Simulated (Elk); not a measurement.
Input of an Elk 11.2.3 (patched build) run:

File elk.in:

```
tasks
  0
  21

xctype
  100 117 130

rgkmax
  10.0

gmaxvr
  20.0

lmaxapw
  10

lmaxo
  8

nrmtscf
  1.5

nxlo
  2

lorbcnd
  .true.

nempty
  8

epspot
  1e-06

epsengy
  1e-05

maxscl
  120

stype
  3

swidth
  0.001837466

tforce
  .true.

plot1d
  8 80
  0.0 0.0 0.0
  0.5 0.0 0.0
  0.3333333333 0.3333333333 0.0
  0.0 0.0 0.0
  0.0 0.0 0.5
  0.5 0.0 0.5
  0.3333333333 0.3333333333 0.5
  0.0 0.0 0.5

sppath
  './'

avec
  5.35987765830 0.00000000000 0.00000000000
  -2.67993881970 4.64179021581 0.00000000000
  0.00000000000 0.00000000000 5.23097503628

atoms
  2
  'Cu.in'
  1
  0.0000000000 0.0000000000 0.0000000000   0.000 0.000 0.000
  'O.in'
  1
  0.6666666667 0.3333333333 0.5000000000   0.000 0.000 0.000

ngridk
  9 9 8
```

Contents of Cu.in:

```
 'Cu'                                       : spsymb
 'copper'                                   : spname
  -29.0000                                  : spzn
   115837.2717                              : spmass
  0.371391E-06    2.1600    42.9740    500    : rminsp, rmt, rmaxsp, nrmt
  10                                        : nstsp
   1   0   1   2.00000  T                   : nsp, lsp, ksp, occsp, spcore
   2   0   1   2.00000  T
   2   1   1   2.00000  T
   2   1   2   4.00000  T
   3   0   1   2.00000  T
   3   1   1   2.00000  F
   3   1   2   4.00000  F
   3   2   2   4.00000  F
   3   2   3   6.00000  F
   4   0   1   1.00000  F
   1                                        : apword
    0.1500   0  F                           : apwe0, apwdm, apwve
   0                                        : nlx
   5                                        : nlorb
   0   2                                    : lorbl, lorbord
    0.1500   0  F                           : lorbe0, lorbdm, lorbve
    0.1500   1  F
   1   2                                    : lorbl, lorbord
    0.1500   0  F                           : lorbe0, lorbdm, lorbve
    0.1500   1  F
   2   2                                    : lorbl, lorbord
    0.1500   0  F                           : lorbe0, lorbdm, lorbve
    0.1500   1  F
   1   2                                    : lorbl, lorbord
    0.1500   0  F                           : lorbe0, lorbdm, lorbve
   -2.6152   0  T
   2   2                                    : lorbl, lorbord
    0.1500   0  F                           : lorbe0, lorbdm, lorbve
   -0.1918   0  T
```

The input O.in:

```
 'O'                                        : spsymb
 'oxygen'                                   : spname
  -8.00000                                  : spzn
   29165.12205                              : spmass
  0.707107E-06    1.6200    30.4661    300    : rminsp, rmt, rmaxsp, nrmt
   4                                        : nstsp
   1   0   1   2.00000  T                   : nsp, lsp, ksp, occsp, spcore
   2   0   1   2.00000  F
   2   1   1   2.00000  F
   2   1   2   2.00000  F
   1                                        : apword
    0.1500   0  F                           : apwe0, apwdm, apwve
   0                                        : nlx
   3                                        : nlorb
   0   2                                    : lorbl, lorbord
    0.1500   0  F                           : lorbe0, lorbdm, lorbve
    0.1500   1  F
   1   2                                    : lorbl, lorbord
    0.1500   0  F                           : lorbe0, lorbdm, lorbve
    0.1500   1  F
   0   2                                    : lorbl, lorbord
    0.1500   0  F                           : lorbe0, lorbdm, lorbve
   -0.8727   0  T
```

Potentials or basis: APW+lo converged.

Launch:

```sh
$ OMP_NUM_THREADS=2 elk
```

(1) What does it give for the band gap along the path?

(2) Estimate the density of states at the Fermi level.

## Answers

(1) none (metal or under the smearing width).

(2) 1.95 states/eV per cell.

Caveat: with lmaxo under 10 this program's forces and energies of distorted or low-symmetry cells aren't converged; an odd number of electrons without spin polarisation forces a metal; a magnetic or distorted state may lie lower; the run has no spin polarisation; semilocal functionals often make such compounds metallic where correlation or magnetic order opens a gap, which also shifts bond lengths; some core charge leaks from the spheres.

The RPBE band structure behind this (2 atoms in its input) took 2.2 min on 2 threads of Intel Xeon Platinum 8488C (Sapphire Rapids). The host was shared with other jobs, which can slow a run.
